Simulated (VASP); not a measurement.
# PbS: polarisability of a molecule

PbS, molecule in box, 2 atoms in the cell. LDA; PAW potentials S, Pb_d (LDA set).

Vacuum between images (Å): 13; Field step (eV/Å): 0.05; Starting geometry: molecule relaxed first with the same functional.

## Input

INCAR.step1:
```
PREC = Accurate
ENCUT = 390
EDIFF = 1E-7
ISMEAR = 0
SIGMA = 0.01
LREAL = False
LASPH = True
ALGO = Normal
NELM = 120
LWAVE = False
LCHARG = False
GGA = CA
ISYM = 0
LDIPOL = True
IDIPOL = 1
DIPOL = 0.5 0.5 0.5
EFIELD = -0.05
```

INCAR.step2, as INCAR.step1 but for:
```
- EFIELD = -0.05
+ EFIELD = 0.05
```

INCAR.step3, as INCAR.step2 but for:
```
- IDIPOL = 1
- EFIELD = 0.05
+ IDIPOL = 2
+ EFIELD = -0.05
```

INCAR.step4, as INCAR.step3 but for:
```
- EFIELD = -0.05
+ EFIELD = 0.05
```

INCAR.step5, as INCAR.step4 but for:
```
- IDIPOL = 2
- EFIELD = 0.05
+ IDIPOL = 3
+ EFIELD = -0.05
```

INCAR.step6, as INCAR.step5 but for:
```
- EFIELD = -0.05
+ EFIELD = 0.05
```

KPOINTS:
```
Automatic mesh
0
Gamma
  1 1 1
  0 0 0
```

POSCAR:
```
PbS
1.0
   15.2800000000      0.0000000000      0.0000000000
    0.0000000000     15.2800000000      0.0000000000
    0.0000000000      0.0000000000     15.2800000000
S Pb
1 1
Direct
    0.4999999994      0.4999999999      0.4253504964
    0.5000000006      0.5000000001      0.5746495036
```

Commands (each step's output is kept before the next begins):
```
cat potpaw_LDA.64/S/POTCAR potpaw_LDA.64/Pb_d/POTCAR > POTCAR
cp INCAR.step1 INCAR
mpirun -np 4 vasp_gam > vasp.out
rm WAVECAR CHG
cp INCAR.step2 INCAR
mpirun -np 4 vasp_gam > vasp.out
rm WAVECAR CHG
cp INCAR.step3 INCAR
mpirun -np 4 vasp_gam > vasp.out
rm WAVECAR CHG
cp INCAR.step4 INCAR
mpirun -np 4 vasp_gam > vasp.out
rm WAVECAR CHG
cp INCAR.step5 INCAR
mpirun -np 4 vasp_gam > vasp.out
rm WAVECAR CHG
cp INCAR.step6 INCAR
mpirun -np 4 vasp_gam > vasp.out
```

## Result

- Mean polarisability (Å³): 9.87
- Along x, y and z of the box (Å³): 7.65, 7.65, 14.32

VASP 6.6.1 took 128 s on 4 cores (Intel Xeon 6975P-C (Granite Rapids)), a shared host.
